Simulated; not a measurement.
# Ionic part of the dielectric constant of Rb$_{3}$NbS$_{3}$, mode by mode

Theory: DFT PBE, scalar-relativistic, plane waves, PAW. Plane waves to 420 eV; Γ-centred k mesh 6×6×6; fixed occupations. No spin polarisation. Phonons by linear response, acoustic sum rule imposed.

Space group R3m (No. 160), trigonal, a = 11.267 Å, c = 6.784 Å. Rb is surrounded by 4 S at 3.38–3.58 Å, 2 S at 3.85 Å, 2 Nb at 4.04–4.26 Å and 4 Rb at 4.11 Å; around Nb lie 3 S at 2.28 Å and 6 Rb at 4.04–4.26 Å; S has 1 Nb at 2.28 Å, 4 Rb at 3.38–3.58 Å and 2 Rb at 3.85 Å.

It was reached by relaxing an invented guess, and it needn't be the stable form of this composition. Modes under 40 cm⁻¹ are poorly fixed, and the static dielectric constant leans on them.

The primitive cell has V = 248.60 Å³ and ε∞,zz = 4.769. Each polar mode adds Δε = (4.92064×10⁷/V)·S/ν² along z, with S its oscillator strength in e²/amu, ν in cm⁻¹ and V in Å³.

Question: From these modes, find each Δε and ε0,zz.
```csv
ν (cm⁻¹),S_zz (e²/amu)
61.90,0.001
87.16,0.1388
122.97,0.03245
393.36,0.00243
```

Answer:
```
ν (cm⁻¹)    Δε
   61.90  0.05
   87.16  3.62
  122.97  0.42
  393.36  0.00
```

The sum is 4.09, so ε0,zz = 8.86; the run's tensor has 8.86.

Question: Where do the longitudinal modes lie for a wave vector along z?

Answer: At 62.02, 108.31, 134.59, 393.49 cm⁻¹. The Lyddane–Sachs–Teller product Π(ν_LO/ν_TO)² = 1.86 agrees with ε0/ε∞ = 1.86.

The PBE phonon run behind this took 7.7 min of wall time on 3 threads of AMD EPYC 7R43 (Zen 3), with a peak memory of 4.1 GiB. The command was `dft run input.yaml --threads 3 --pin off --max-ram 7680MiB --backend cpu --events-out ev --progress --plain --runs-dir out`. The host was shared, so the time is rough. The program was a development build.
